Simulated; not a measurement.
An input:

```yaml
crystal:
  lattice:
    - [-1.62213641, 1.62213641, 1.62213641]
    - [1.62213641, -1.62213641, 1.62213641]
    - [1.62213641, 1.62213641, -1.62213641]
  atoms:
    - { symbol: Pd, position: [0.0, 0.0, 0.0] }
hamiltonian:
  xc: revpbe
  pseudopotentials:
    kind: paw
    paw:
      Pd: "pseudopotentials/Pd.paw"
basis:
  ecutwfc: 420
  fft_grid_basis: typed
kpoints:
  mp_grid: { grid: [16, 16, 16], shift: [0, 0, 0] }
magnetization:
  spin_polarized: false
scf:
  occupations: { method: fermi_dirac, width: 0.1 }
  lower_state_search: "off"
output:
  stress: true
```

and its output:

```
Engine: dft, x86_64-unknown-linux-gnu
Pseudopotentials: kind: paw
Pseudopotential: Pd, paw, valence charge 18, recommended cutoff 420 eV (normal) 
Functional definition: revPBE
  parameter kappa = 1.245
  parameter beta = 0.06672455060314922
  exchange = pbe_x(kappa = kappa, mu = beta*pi^2/3)
  correlation = pbe_c(beta = beta)
Crystal: 1 atoms, lattice volume = 17.073 Å³
Basis set: ecut = 420 eV, 321 PW (Γ)
Bands: 13, of which v1, the nominal top of the filled ones, is band 9 counted from 1 (8 counted from 0)
Symmetry: 48 space group operations
Space group: Im-3m (ITA 229), of the structure as read, at distance tolerance 2.6e-5 Å
k-points: 145 of 4096
Non-local potential: Pd, projectors of the file, l = 0: 2, l = 1: 2, l = 2: 2, l = 3: 1
PAW form: soft (Blöchl's): semilocal exchange-correlation on the pseudo side does not see the compensation charge
PAW frozen core: Pd, regenerated for the run's functional, and the local potential with it (the file was generated under x = pbe(κ = 0.804, μ = 0.2195149727645171), c = pbe(β = 0.06672455060314922))
PAW one-centre angular grid: Pd, 590 points (default); XC on 64 Gauss nodes
Initial density: superposition of atomic densities (neutral atoms: chi_scale 0, normalization atom), corrected by the library's trained network
Initial wavefunctions: pseudopotential atomic-orbital guess
Functional: x = revpbe(κ = 1.245, μ = 0.2195149727645171), c = pbe(β = 0.06672455060314922)
SCF iter   1: F=—  HF=-6978.286320 eV  |F-HF|=—  |Δ(HF+E_count)|=         —  Δρ=6.49e-3  dr2=6.52e-3  ethr=1.77e-3  ⟨swp⟩=5.0  Hψ=10802  notcnv=0
SCF iter   2: F=—  HF=-6978.284835 eV  |F-HF|=—  |Δ(HF+E_count)|=   1.49e-3  Δρ=2.05e-3  dr2=3.97e-4  ethr=3.62e-5  ⟨swp⟩=1.0  Hψ=3073  notcnv=0
SCF iter   3: F=—  HF=-6978.284914 eV  |F-HF|=—  |Δ(HF+E_count)|=   7.92e-5  Δρ=8.16e-4  dr2=4.66e-5  ethr=2.20e-6  ⟨swp⟩=1.2  Hψ=1987  notcnv=0
SCF iter   4: F=—  HF=-6978.284948 eV  |F-HF|=—  |Δ(HF+E_count)|=   3.37e-5  Δρ=1.04e-4  dr2=6.99e-7  ethr=2.59e-7  ⟨swp⟩=2.6  Hψ=3112  notcnv=0
iter 5 did not close the SCF: its close was put off for the readings that it lacked (scf_convergence_deferred on its scf_iter line)
SCF iter   5: F=-6978.284949 eV  HF=-6978.284949 eV  |F-HF|=7.90e-9  |Δ(HF+E_count)|=   5.69e-7  Δρ=2.40e-5  dr2=7.71e-8  ethr=3.88e-9  ⟨swp⟩=2.0  Hψ=3009  notcnv=0
SCF iter   6: F=-6978.284949 eV  HF=-6978.284949 eV  |F-HF|=1.03e-9  |Δ(HF+E_count)|=   2.55e-8  Δρ=3.38e-6  dr2=8.79e-10  ethr=4.29e-10  ⟨swp⟩=2.0  Hψ=5967  notcnv=0
SCF 1 converged in 6 iterations: F = -6978.284949 eV  dr2 = 8.79e-10
SCF converged after 6 iterations
Free energy (F): -6978.284949 eV
Harris-Foulkes:  -6978.284949 eV  (|F-HF|=1.03e-9)
Internal energy: -6978.235339 eV  (E = F + TS)
E sigma→0 (E₀):  -6978.260144 eV
Entropy (-TS):   -0.049609 eV (-49.609 meV/atom)
Fermi energy:    16.313489 eV
--- Per-component energies (eV) ---
  E_band       = -190.648429
  E_kinetic    = 511.754805
  E_local      = -1953.276613  (includes V_loc(G=0)·N_el)
  E_nonlocal   = 217.154113
  E_hartree    = 786.492475
  E_xc         = -167.650731
  E_vxc        = -209.924554  (∫ρ·V_xc dr)
  E_paw        = -3755.898740  (= ΣΔE_a)
  E_vpaw       = -329.341782  (= ΣTr[D̂ρ^β])
  E_aug_tail   = 0.000215  (compensation charges beyond the density's cutoff)
  E_ewald      = -2616.732702
  E_core_change = -0.078162  (= ΣΔE_core)
  E_smearing   = -0.049609  (= −TS)
  E_closure    = 0.000000  (closes the sum)
  Σ components = -6978.284949   (vs F -6978.284949, Δ=0.00e0)
--- Stress (GPa, compression-positive) ---
       -9.228672       0.000000      -0.000000
        0.000000      -9.228672      -0.000000
       -0.000000       0.000000      -9.228672
  P = ⅓ Tr σ = -9.2287 GPa (-92.287 kbar)
```

Timing: the revPBE equation of state behind this took 0.53 s of wall time on 2 threads of Intel Xeon 6975P-C (Granite Rapids). The host was shared with other jobs. The program was a development build.
